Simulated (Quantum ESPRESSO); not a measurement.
Crystal: HfGe.

```xyz
2
Lattice="3.5958 0.0000 0.0000 0.0000 3.5958 0.0000 0.0000 0.0000 3.5958" Properties=species:S:1:pos:R:3 pbc="T T T"
Hf    0.0000    0.0000    0.0000
Ge    1.7979    1.7979    1.7979
```

The cell was built by a generator and needn't be a form met in nature.

| Item | Value |
| --- | --- |
| Program | Quantum ESPRESSO 7.5 |
| Task | phonon dispersion |
| Functional | PBE |
| Potentials or basis | GBRV 1.5 PBE |
| Cutoff | 612 eV |
| Density cutoff | 4898 eV |
| k mesh | 6 × 6 × 6 |
| Occupations | cold, width 0.2 eV |
| Spin | no spin polarisation |
| Mixing beta | 0.5 |
| Most SCF iterations | 120 |
| SCF threshold | 4e-10 Ry |
| q mesh | 2 × 2 × 2 |

The cell and the atoms were relaxed first, to 18.77 Å³/atom (a = 3.348 Å, b = 3.348 Å, c = 3.348 Å, α = 90.00°, β = 90.00°, γ = 90.00°), and the response was taken there.

Is this structure dynamically stable at this level, and how far does the spectrum reach?

No: the interpolated spectrum has imaginary modes, down to 62i cm⁻¹ near X. The highest frequency is 178 cm⁻¹.

Phonon frequencies at the corners of the path (cm⁻¹, interpolated; i marks imaginary ones):
| point | frequencies |
| --- | --- |
| Γ | 0 0 0 143 143 143 |
| X | 62i 62i 94 105 105 154 |
| M | 18i 18i 32 38 178 178 |
| R | 93 93 93 113 113 113 |

Phonon states per cell in windows of 20 cm⁻¹ (negative: imaginary):
```
from (cm⁻¹)  total    Hf    Ge
        -80   0.00  0.00  0.00
        -60   0.67  0.56  0.11
        -40   0.62  0.47  0.14
        -20   0.31  0.22  0.09
          0   0.21  0.14  0.07
         20   0.26  0.18  0.08
         40   0.54  0.39  0.16
         60   0.46  0.31  0.14
         80   0.28  0.06  0.22
        100   0.51  0.07  0.44
        120   0.57  0.12  0.45
        140   1.13  0.33  0.80
        160   0.43  0.14  0.29
```

A q mesh this small can miss soft modes between its points.

Caveat: the mesh is thin for the phonons of a metal; some modes are imaginary; the volume moved by over 15 % at a fixed basis, so the end points are rough; the q mesh is small, so phonon branches between its points and thermal values are rough.

The Quantum ESPRESSO run behind this took 6.8 min of wall time on 4 MPI ranks of Arm Neoverse V1. The host was shared with other jobs, which can slow a run.
